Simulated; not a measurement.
Method: DFT PBE, scalar-relativistic, plane waves, PAW. Settings: cutoff 420 eV, Γ-centred meshes spaced at most about 0.3 Å⁻¹, and about 0.25 Å⁻¹ or finer for metals (2π included), Gaussian smearing. No spin polarisation.

Temperature and zero-point effects are left out.

Two forms of Ta2Mo were relaxed alike.

A.

```cif
data_structure
_symmetry_space_group_name_H-M 'Fm-3m'
_symmetry_Int_Tables_number 225
_cell_length_a 6.2606
_cell_length_b 6.2606
_cell_length_c 6.2606
_cell_angle_alpha 90.000
_cell_angle_beta 90.000
_cell_angle_gamma 90.000
_cell_volume 245.39
loop_
_atom_site_label
_atom_site_type_symbol
_atom_site_symmetry_multiplicity
_atom_site_Wyckoff_symbol
_atom_site_fract_x
_atom_site_fract_y
_atom_site_fract_z
_atom_site_occupancy
Ta1 Ta 8 c 0.25000 0.25000 0.75000 1
Mo1 Mo 4 a 0.00000 0.00000 0.00000 1
```

B.

```cif
data_structure
_symmetry_space_group_name_H-M 'Fd-3m:1'
_symmetry_Int_Tables_number 227
_cell_length_a 7.6003
_cell_length_b 7.6003
_cell_length_c 7.6003
_cell_angle_alpha 90.000
_cell_angle_beta 90.000
_cell_angle_gamma 90.000
_cell_volume 439.03
loop_
_atom_site_label
_atom_site_type_symbol
_atom_site_symmetry_multiplicity
_atom_site_Wyckoff_symbol
_atom_site_fract_x
_atom_site_fract_y
_atom_site_fract_z
_atom_site_occupancy
Ta1 Ta 16 c 0.87500 0.87500 0.12500 1
Mo1 Mo 8 b 0.25000 0.75000 0.25000 1
```

Question: Which would you expect to be lower, and how large is the difference?

Answer: B is lower, by 241 meV/atom. A has the fluorite type, space group Fm-3m (No. 225), 20.4 Å³/atom and no gap on its mesh; B has the cubic Laves (C15) type, space group Fd-3m (No. 227), 18.3 Å³/atom and no gap. Counting all near atoms (those within 1.25 times the shortest distance at each site; a plus sign parts nearer from farther groups), A has Ta 4+6, Mo 8 and B has Ta 6+6, Mo 16. The denser one is the lower, and pressure would at first widen the difference. Even the lower one lies +0.39 eV/atom against the reference forms of the elements (uncorrected), so neither is stable at this level. Both come from invented guesses. The lowest form computed isn't among them: it has Ta and Mo ordered on bcc sites, space group I4/mmm (No. 139), 17.3 Å³/atom and lies 0.54 eV/atom below the best shown.

These runs have no spin–orbit coupling, which can matter for Ta. Cells relaxed within their symmetry can be saddle points. Some candidate types were left out of the draw beforehand, so a known form may be missing.
